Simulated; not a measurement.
YTe: energy above given cell and pressure against volume ratio

Plane-wave density functional theory, PAW datasets, Gaussian smearing 0.05 eV: equation of state, the given cell scaled in volume with shape and atoms relaxed at each volume. The results are calculated, by an electronic-structure code.

The cell before it is scaled or strained (space group F-43m, No. 216):
```
CELL_PARAMETERS angstrom
0.00000 3.42510 3.42510
3.42510 0.00000 3.42510
3.42510 3.42510 0.00000
ATOMIC_POSITIONS crystal
Y 0.00000 0.00000 0.00000
Te 0.25000 0.25000 0.25000
```

Settings of every row: paw set soft_2; functional r2SCAN; spin treatment none; moment partition spheres; spin axis none; wave cutoff 500 eV; k mesh 8x8x8; symmetry use detected.

Atom hubbard u: 0 on all atoms.

Limits: no spin-orbit coupling, which can matter with elements this heavy; the cell comes from a prototype or a list of computed structures and needn't be the stable phase.

```
row  volume ratio  V (Å³/atom)  energy above given cell (meV per atom)  pressure (GPa)
  1          0.96       38.574                                    9.31           1.923
  2          0.98       39.378                                       ?               ?
  3             1       40.181                                       0               0
  4          1.02       40.985                                     2.1          -0.825
  5          1.04       41.789                                    8.15          -1.569
  6          1.07       42.994                                   23.74           -2.54
```

Question: what energy above given cell and pressure should row 2 give?

Worked fit of energy above given cell. Take u = (V_r/V)^(2/3) − 1 with V_r = 40.985 Å³ an atom, which is twice the finite (Eulerian) strain; such expansions in the strain, on which the Birch-Murnaghan equation of state is built, carry the rest volume and the bulk modulus. The shown rows have u = 0.04125, 0.0133, 0, -0.01287, -0.0314. Least squares give energy above given cell = 2.103 − 315.84 × u + 11890.7 × u² meV per atom; a straight line predicts inner rows, each left out in turn, worse (root mean square 7.6 against 0.012 meV per atom). The rows lie off it by 0.00, -0.01, 0.00, 0.01, 0.00. Its lowest point lies at u = 0.0133, or V = 40.18 Å³ an atom, and the curvature there gives the bulk modulus with shape and atoms relaxed, B = (4/9)(1 + u)² E″(u)/V = 43.3 GPa. The withheld row has u = 0.02702, so the fit gives 2.103 − 315.84 × (0.02702) + 11890.7 × (0.02702)² = 2.25 meV per atom.

The calculation gave 2.25 meV per atom. The fit meets it to the printed digit.

Worked fit of pressure. Take u = (V_r/V)^(2/3) − 1 with V_r = 40.985 Å³ an atom, which is twice the finite (Eulerian) strain; such expansions in the strain, on which the Birch-Murnaghan equation of state is built, carry the rest volume and the bulk modulus. The shown rows have u = 0.04125, 0.0133, 0, -0.01287, -0.0314. Least squares give pressure = −0.8254 + 59.813 × u + 165.33 × u² GPa; a straight line predicts inner rows, each left out in turn, worse (root mean square 0.1 against 0.0013 GPa). The rows lie off it by 0.000, 0.001, 0.000, -0.001, 0.001. The pressure vanishes at u = 0.0133, or V = 40.18 Å³ an atom, and there the bulk modulus with shape and atoms relaxed is B = −V dP/dV = (2/3)(1 + u) dP/du = 43.4 GPa. The withheld row has u = 0.02702, so the fit gives −0.8254 + 59.813 × (0.02702) + 165.33 × (0.02702)² = 0.911 GPa.

The calculation gave 0.913 GPa. The fit lies 0.002 GPa (0.045 % of the column's range) below it; its largest miss of a shown row is 0.001 GPa.

Cost: 6 of the runs behind this (r2SCAN single point; inputs of 2 atoms) needed 5.2 to 33 s of wall time each (median 5.5 s), on 2 threads of Arm Neoverse V1. Launch command: `dft run input.yaml --threads 2 --pin off --max-ram 2662MiB --backend cpu --events-out ev --progress --plain --runs-dir out`. The hosts were shared with other jobs. The program was a development build.
